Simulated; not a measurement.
All numbers below come from DFT PBE, scalar-relativistic, plane waves, PAW. All cells share a 420 eV cutoff and Γ-centred k meshes spaced at most about 0.3 Å⁻¹ (about 0.25 or finer for metals, 2π included). No spin polarisation.

Each guess is relaxed in cell and atoms at zero pressure, on a coarse mesh first where it starts far from rest and then on a converged one. The steps can't lower the symmetry of the start, but it can rise. Energies are static (0 K, no zero-point motion).

Two unrelaxed guesses for Sn3GeO:

A.

Space group R3:H (No. 146). a = 6.556 Å, b = 6.556 Å, c = 8.029 Å, α = 90.00°, β = 90.00°, γ = 120.00°
| atom | site | symmetry | x | y | z |
| --- | --- | --- | --- | --- | --- |
| Sn | 9b | 1 | 0.0510 | 0.4615 | 0.4790 |
| Ge | 3a | 3. | 0.0000 | 0.0000 | 0.0319 |
| O | 3a | 3. | 0.0000 | 0.0000 | 0.5000 |

B.

Space group Pm-3m (No. 221). a = 5.626 Å, b = 5.626 Å, c = 5.626 Å, α = 90.00°, β = 90.00°, γ = 90.00°
| atom | site | symmetry | x | y | z |
| --- | --- | --- | --- | --- | --- |
| Sn | 3d | 4/mm.m | 0.5000 | 0.0000 | 0.0000 |
| Ge | 1b | m-3m | 0.5000 | 0.5000 | 0.5000 |
| O | 1a | m-3m | 0.0000 | 0.0000 | 0.0000 |

Question: Which guess leads to the lower structure, and by how much?

Answer: A ends lower, by 152 meV/atom. A: R3 at 19.9 Å³/atom → R3 at 24.1 Å³/atom; B: Pm-3m at 35.6 Å³/atom → Pm-3m (antiperovskite type) at 22.9 Å³/atom. Counting Ge or Sn atoms around O (for each partner element, those within 1.25 times its shortest distance or 1.15 times the sum of covalent radii, where it is the nearest in units of that sum or under 1.3; the shortest distance is added where it exceeds 1.18 times the sum of covalent radii), the end of A has O 4 and the end of B has O 6 from 2.4 Å. End of A. Conventional cell: a = 6.849 Å, c = 8.901 Å. Sn has 1 O at 2.30 Å and 1 Ge at 2.84 Å; Ge has 1 O at 2.02 Å and 3 Sn at 2.84 Å; O has 1 Ge at 2.02 Å and 3 Sn at 2.30 Å. End of B. Conventional cell: a = 4.855 Å. Sn has 2 O at 2.43 Å, 4 Ge at 3.43 Å and 8 Sn at 3.43 Å; Ge has 12 Sn at 3.43 Å; O is surrounded by 6 Sn at 2.43 Å.

Ends held by symmetry can be saddle points.
